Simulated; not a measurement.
An input:

```yaml
crystal:
  lattice:
    - [4.3025266259, 0.0, 0.0]
    - [-2.1512633129, 3.7260973585, 0.0]
    - [0.0, 0.0, 14.0520519602]
  atoms:
    - { symbol: Sr, position: [0.0, 0.0, 0.0] }
    - { symbol: Sr, position: [0.0, 0.0, 0.5] }
    - { symbol: Sr, position: [0.3333333333, 0.6666666667, 0.25] }
    - { symbol: Sr, position: [0.6666666667, 0.3333333333, 0.75] }
hamiltonian:
  xc: pbesol
  pseudopotentials:
    kind: paw
    paw:
      Sr: "pseudopotentials/Sr.paw"
basis:
  ecutwfc: 420
  fft_grid_basis: typed
kpoints:
  mp_grid: { grid: [9, 9, 3], shift: [0, 0, 0] }
magnetization:
  spin_polarized: false
scf:
  occupations: { method: fermi_dirac, width: 0.1 }
relax:
  max_steps: 60
  f_tol: 0.01
  cell: {}
```

Output

```
Warning: the record states the generating functional pbe (its physics header spells it `PBE`), which answers neither for hamiltonian.xc's functional nor for the pbesol family's — results may be inconsistent (PPs are generated against a specific XC)
Engine: dft, x86_64-unknown-linux-gnu
Pseudopotentials: kind: paw
Pseudopotential: Sr, paw, valence charge 10, recommended cutoff 420 eV (normal) 
Functional definition: PBEsol
  exchange = pbesol_x
  correlation = pbesol_c
Crystal: 4 atoms, lattice volume = 225.277 Å³
Basis set: ecut = 420 eV, 4385 PW (Γ), exchange–correlation on 60×60×192 points (8 copies of the dense FFT grid, shifted against one another)
Bands: 24, of which v1, the nominal top of the filled ones, is band 20 counted from 1 (19 counted from 0)
Symmetry: 24 space group operations
Space group: P63/mmc (ITA 194), of the structure as read, at distance tolerance 6.1e-5 Å
k-points: 24 of 243
Non-local potential: Sr, projectors of the file, l = 0: 3, l = 1: 2, l = 2: 2
PAW form: soft (Blöchl's): semilocal exchange-correlation on the pseudo side does not see the compensation charge
PAW frozen core: Sr, regenerated for the run's functional, and the local potential with it (the file was generated under x = pbe(κ = 0.804, μ = 0.2195149727645171), c = pbe(β = 0.06672455060314922))
PAW one-centre angular grid: Sr, 110 points (default); XC on 64 Gauss nodes
Initial density: superposition of atomic densities (neutral atoms: chi_scale 0, normalization atom), corrected by the library's trained network
Initial wavefunctions: pseudopotential atomic-orbital guess
Functional: x = pbesol(κ = 0.804, μ = 0.12345679012345678), c = pbesol(β = 0.046)
SCF iter   1: F=—  HF=-13968.883040 eV  |F-HF|=—  |Δ(HF+E_count)|=         —  Δρ=1.35e-3  dr2=5.36e-3  ethr=1.77e-3  ⟨swp⟩=10.1  Hψ=6938  notcnv=0
automatic band count: the SCF goes on with 28 bands, as 24 were too few: the levels above may hold too much charge
SCF iter   2: F=—  HF=-13968.884085 eV  |F-HF|=—  |Δ(HF+E_count)|=   1.04e-3  Δρ=7.53e-4  dr2=2.51e-3  ethr=1.34e-5  ⟨swp⟩=2.9  Hψ=1355  notcnv=0
SCF iter   3: F=—  HF=-13968.883678 eV  |F-HF|=—  |Δ(HF+E_count)|=   4.06e-4  Δρ=1.63e-4  dr2=1.30e-4  ethr=6.27e-6  ⟨swp⟩=1.7  Hψ=697  notcnv=0
SCF iter   4: F=—  HF=-13968.883651 eV  |F-HF|=—  |Δ(HF+E_count)|=   2.69e-5  Δρ=3.96e-5  dr2=3.98e-6  ethr=3.25e-7  ⟨swp⟩=2.0  Hψ=784  notcnv=0
SCF iter   5: F=—  HF=-13968.883384 eV  |F-HF|=—  |Δ(HF+E_count)|=   2.68e-4  Δρ=9.61e-6  dr2=2.01e-7  ethr=9.94e-9  ⟨swp⟩=2.5  Hψ=1111  notcnv=0
SCF iter   6: F=-13968.883384 eV  HF=-13968.883384 eV  |F-HF|=4.01e-9  |Δ(HF+E_count)|=   7.98e-8  Δρ=1.94e-6  dr2=1.45e-8  ethr=2.50e-10  ⟨swp⟩=4.7  Hψ=2380  notcnv=0
SCF 1 converged in 6 iterations: F = -13968.883384 eV  dr2 = 1.45e-8
relax step   1: F+E_penalty+E_count = -13968.88338358 eV  Δ(F+E_penalty+E_count) = +0.000e0 eV  max|allowed force component| = 2.544e-17 eV/Å  Δτ_max = 0.0000 Å  P = -0.810 GPa  Ω = 225.277 Å³  (6 SCF iters, dr2 threshold 1.00e-7 eV, accepted)
...
relax step   4: F+E_penalty+E_count = -13968.92646620 eV  Δ(F+E_penalty+E_count) = -1.174e-4 eV  max|allowed force component| = 1.099e-16 eV/Å  Δτ_max = 0.0000 Å  P = -0.002 GPa  Ω = 209.212 Å³  energy of the carried Pulay correction = +2.064e-4 eV  (4 SCF iters, dr2 threshold 6.66e-9 eV, accepted)
Initial wavefunctions: pseudopotential atomic-orbital guess (no wavefunctions were taken with the density)
iter 1 solved again at ethr=2.93e-7 eV; its pass at ethr=3.10e-3 eV (dr2=1.17e-4 eV) is discarded
SCF iter   1: F=—  HF=-13968.926550 eV  |F-HF|=—  |Δ(HF+E_count)|=         —  Δρ=2.91e-5  dr2=2.36e-7  ethr=2.93e-7  ⟨swp⟩=4.3  Hψ=6226  notcnv=0
SCF iter   2: F=—  HF=-13968.926287 eV  |F-HF|=—  |Δ(HF+E_count)|=   2.64e-4  Δρ=1.50e-5  dr2=6.01e-8  ethr=5.89e-10  ⟨swp⟩=2.8  Hψ=1257  notcnv=0
SCF iter   3: F=—  HF=-13968.926287 eV  |F-HF|=—  |Δ(HF+E_count)|=   7.75e-8  Δρ=7.75e-7  dr2=5.87e-10  ethr=1.50e-10  ⟨swp⟩=2.1  Hψ=1127  notcnv=0
SCF iter   4: F=-13968.926287 eV  HF=-13968.926287 eV  |F-HF|=5.46e-12  |Δ(HF+E_count)|=  9.28e-11  Δρ=1.22e-7  dr2=2.86e-11  ethr=1.00e-12  ⟨swp⟩=6.0  Hψ=2807  notcnv=0
SCF 5 converged in 4 iterations: F = -13968.926287 eV  dr2 = 2.86e-11
relax step   5: F+E_penalty+E_count = -13968.92628689 eV  Δ(F+E_penalty+E_count) = +1.793e-4 eV  max|allowed force component| = 7.286e-17 eV/Å  Δτ_max = 0.0000 Å  P = -0.003 GPa  Ω = 209.212 Å³  stress off target by 3.48e-3 GPa  SCF on the basis re-selected at this cell (its energy is not comparable with the rows above)  (4 SCF iters)
basis re-selected at this cell: Δ(F+E_penalty+E_count) = +1.793e-4 eV, ΔP = -0.000 GPa vs the last step (what re-selecting the basis moved, of the pressure what is left beyond the Pulay correction that the steps carried, after the strain that the cell walked since its last selection, with what the two solves' SCF thresholds leave and, on support functions, any second-order correction that the steps lacked; it is no measure of the basis error at this ecutwfc). This SCF's stress stands 3.48e-3 GPa from its target on what of the cell is left free (relax.cell.stress_tol is 5.00e-2 GPa) and its largest allowed force component is 7.29e-17 eV/Å (relax.f_tol is 1.00e-2 eV/Å): within both
SCF converged after 4 iterations
Free energy (F): -13968.926287 eV
Harris-Foulkes:  -13968.926287 eV  (|F-HF|=5.46e-12)
Internal energy: -13968.745708 eV  (E = F + TS)
E sigma→0 (E₀):  -13968.835998 eV
Entropy (-TS):   -0.180579 eV (-45.145 meV/atom)
Fermi energy:    5.321311 eV
--- Per-component energies (eV) ---
  E_band       = -529.499310
  E_kinetic    = 967.169517
  E_local      = -3033.689694  (includes V_loc(G=0)·N_el)
  E_nonlocal   = 817.253580
  E_hartree    = 760.834089
  E_xc         = -678.352887
  E_vxc        = -635.022871  (∫ρ·V_xc dr)
  E_paw        = -10578.314785  (= ΣΔE_a)
  E_vpaw       = -166.877889  (= ΣTr[D̂ρ^β])
  E_aug_tail   = -0.000006  (compensation charges beyond the density's cutoff)
  E_ewald      = -2224.182913
  E_core_change = 0.537390  (= ΣΔE_core)
  E_smearing   = -0.180579  (= −TS)
  E_closure    = -0.000000  (closes the sum)
  Σ components = -13968.926287   (vs F -13968.926287, Δ=0.00e0)
--- Forces (eV/Å), atoms counted from 1 ---
  atom   1  Sr     0.00000000    -0.00000000     0.00000000
  atom   2  Sr     0.00000000    -0.00000000     0.00000000
  atom   3  Sr    -0.00000000     0.00000000     0.00000000
  atom   4  Sr     0.00000000    -0.00000000    -0.00000000
  max |Σ_I F_I| component: 4.63e-18 eV/Å
--- Stress (GPa, compression-positive) ---
       -0.003478       0.000000       0.000000
        0.000000      -0.003478       0.000000
        0.000000       0.000000      -0.001635
  P = ⅓ Tr σ = -0.0029 GPa (-0.029 kbar)
--- Relaxed structure (4 steps of the walk, 4 accepted, 1 SCFs on fresh bases) ---
  F+E_penalty+E_count = -13968.92628689 eV   max|allowed force component| = 7.286e-17 eV/Å   (the final SCF, on the basis selected at the relaxed cell)
  cell:  # Å, volume = 209.2121 Å³
    - [4.194979674816125, -2.8145852395458505e-11, 0.0]
    - [-2.0974898373836877, 3.6329589667642206, 0.0]
    - [0.0, 0.0, 13.727659493263694]
  atoms:
    - { symbol: Sr, position: [-2.0805144228847953e-34, 1.9005957757497697e-34, -6.915303184417823e-36] }
    - { symbol: Sr, position: [-2.7024223770310225e-34, -9.099169578238714e-35, 0.5] }
    - { symbol: Sr, position: [0.3333333333333334, 0.6666666666666667, 0.25] }
    - { symbol: Sr, position: [0.6666666666666667, 0.3333333333333333, 0.7499999999999999] }
```

Time and hardware: the PBEsol relaxation behind this (4 atoms in its input) took 7.8 s (wall time) on 2 threads of Intel Xeon 6975P-C (Granite Rapids). The host was shared, so the time is rough. The program was a development build.
